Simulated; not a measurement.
Program: an electronic-structure code. Geometries: PBE0-D4/def2-TZVP. ΔE: electronic, gas phase. CCSD(T)/CBS is the MP2 limit (def2-TZVPP, def2-QZVPP) plus CCSD(T) − MP2 in def2-TZVPP, frozen cores. This one scheme is used for every species. DFT in def2-TZVPP. B3LYP here is the variant with VWN-RPA as its local correlation; programs differ in this. Scalar relativity is left out up to krypton. One conformer a species, not always the lowest.

Consider the ligand exchange at a Zn–C bond: `CC[C](=O)[ZnH]` + CH₃SH → `C[S][ZnH]` + `CCC=O`.

`CC[C](=O)[ZnH]`:

Cartesian coordinates in Å:
```
C 1.143 -0.315 0.700
C 0.632 -0.111 -0.718
C -0.876 -0.154 -0.792
O -1.450 -0.838 -1.610
Zn -2.090 0.880 0.427
H 2.227 -0.201 0.747
H 0.894 -1.312 1.070
H 0.708 0.415 1.391
H 1.039 -0.853 -1.411
H 0.932 0.882 -1.077
H -3.160 1.608 1.273
```

CH₃SH:

Cartesian coordinates in Å:
```
C -0.152 -0.317 0.343
S -0.228 1.197 -0.640
H -0.240 -1.204 -0.281
H -1.007 -0.282 1.019
H 0.759 -0.362 0.939
H 0.868 0.968 -1.380
```

`C[S][ZnH]`:

Cartesian coordinates in Å:
```
C 0.197 0.826 0.761
S -0.926 0.624 -0.663
Zn -0.425 -1.364 -1.374
H 1.242 0.803 0.458
H 0.018 0.073 1.528
H -0.017 1.806 1.186
H -0.090 -2.767 -1.896
```

`CCC=O`:

Cartesian coordinates in Å:
```
C 0.830 -0.706 0.397
C 0.126 0.599 0.046
C -1.207 0.352 -0.594
O -1.564 0.805 -1.646
H 1.759 -0.513 0.935
H 0.202 -1.336 1.033
H 1.074 -1.276 -0.502
H 0.724 1.223 -0.621
H -0.062 1.170 0.964
H -1.882 -0.317 -0.012
```

Question: Is it downhill or uphill in electronic energy at CCSD(T)/CBS, and by how much? (An estimate is asked.)

Answer: Computed: Downhill: ΔE = -26.3 kcal/mol.

Question: What do these levels give: B3LYP-D4, B2PLYP, MP2/def2-TZVPP, MP2/def2-QZVPP, MP2/CBS(def2), CCSD/CBS(def2)? (An estimate is asked.)

Answer: the program gave: B3LYP-D4 -24.8, B2PLYP -25.7, MP2/def2-TZVPP -26.2, MP2/def2-QZVPP -27.0, MP2/CBS(def2) -27.5, CCSD/CBS(def2) -27.0 kcal/mol.

Largest T1 diagnostic among the species: 0.016.

From PBE to PBE0 (25 % exact exchange), in def2-TZVPP and without D4, ΔE moves by −2.2 kcal/mol. In def2-TZVPP, CCSD(T) changes the Hartree–Fock value by +5.2 kcal/mol (the triples alone add +0.8 kcal/mol) and MP2 by +3.9 kcal/mol.

Wall-clock times of runs on species here (6 to 11 atoms): PBE0-D4/def2-TZVPP single point (4 runs), 0.35 to 2.6 s each on 2 to 4 threads, plus one NVIDIA H100 GPU for one of the runs; B3LYP-D4/def2-TZVPP single point (4 runs), 0.5 to 2.5 s each on 2 to 4 threads, plus one NVIDIA H100 GPU for one of the runs; MP2/def2-QZVPP single point, 9 s on 4 threads; CCSD(T)/def2-QZVPP single point, 14 s on 4 threads; CCSD(T)/def2-TZVPP single point (2 runs), 1.4 to 33 s each on 4 threads; PBE0-D4/def2-TZVP vibrational analysis (3 runs), 7.5 to 49 s each on 4 threads. They ran on various AMD EPYC, Arm Neoverse and Intel Xeon processors. The hosts and some GPUs were shared, and the program was a development build.
